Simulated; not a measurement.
CGeHCl as a chair-type functionalised monolayer was relaxed with 5 functionals in a PAW code, cell and atoms free, the symmetry of the start kept (meshes: PBE 12×12×1, r2SCAN 12×12×1, PBEsol 12×12×1, LDA 12×12×1, HSE06 6×6×1). These are computed values for a spin-unpolarised cell that may be hypothetical; none is a measurement.

The PBE result:
```yaml
crystal:
  lattice:
    - [3.34141, 0.00000, 0.00000]
    - [-1.67071, 2.89375, 0.00000]
    - [0.00000, 0.00000, 31.38427]
  atoms:
    - { symbol: C, position: [0.33333, 0.66667, 0.32768] }
    - { symbol: Ge, position: [0.66667, 0.33333, 0.30886] }
    - { symbol: H, position: [0.33333, 0.66667, 0.36290] }
    - { symbol: Cl, position: [0.66667, 0.33333, 0.24073] }
```
Periodic in the plane only; c spans the vacuum.

The sheet's in-plane cell has a = 3.341 Å, b = 3.341 Å (γ = 120.0°), and its outermost atoms lie 3.83 Å apart along the normal. Around C lie 1 H at 1.11 Å and 3 Ge at 2.02 Å; around Ge lie 3 C at 2.02 Å and 1 Cl at 2.14 Å; around H lie 1 C at 1.11 Å; around Cl lie 1 Ge at 2.14 Å.

(1) What lattice does HSE06 give?

(2) What lattice does PBEsol give?

(3) Held at the r2SCAN cell, what mean stress do LDA and PBE find, and does its sign point to their own minimum?

Results:

(1) a = 3.307 Å; the area differs by -2.1 % from PBE's. C is surrounded by 1 H at 1.10 Å and 3 Ge at 2.00 Å; Ge is surrounded by 3 C at 2.00 Å and 1 Cl at 2.12 Å; H is surrounded by 1 C at 1.10 Å (further sites aren't listed).

(2) a = 3.300 Å; the area differs by -2.5 % from PBE's. Around C lie 1 H at 1.11 Å and 3 Ge at 1.99 Å; around Ge lie 3 C at 1.99 Å and 1 Cl at 2.12 Å; around H lie 1 C at 1.11 Å (further sites aren't listed).

(3) Yes. LDA -2.03 N/m, and its relaxed area is -2.6 % from r2SCAN's; PBE +1.50 N/m, and its relaxed area is +2.0 % from r2SCAN's. Compression counts positive, so a positive stress asks for a larger cell.

Wall time of the runs with 4 atoms in the input: LDA single point, 3.8 s; PBE band structure, 4.3 s; LDA relaxation, 14 s; PBEsol relaxation, 14 s; PBE relaxation, 23 s; r2SCAN relaxation, 31 s; HSE06 relaxation, 2.9 min. They ran on 4 threads of AMD EPYC 7B13 (Zen 3). Launch command: `dft run input.yaml --threads 4 --pin off --max-ram 5529MiB --backend cpu --events-out ev --progress --plain --runs-dir out`. The times give a sense of scale, and aren't a controlled comparison. The hosts were shared, so the times are rough. The program was a development build.
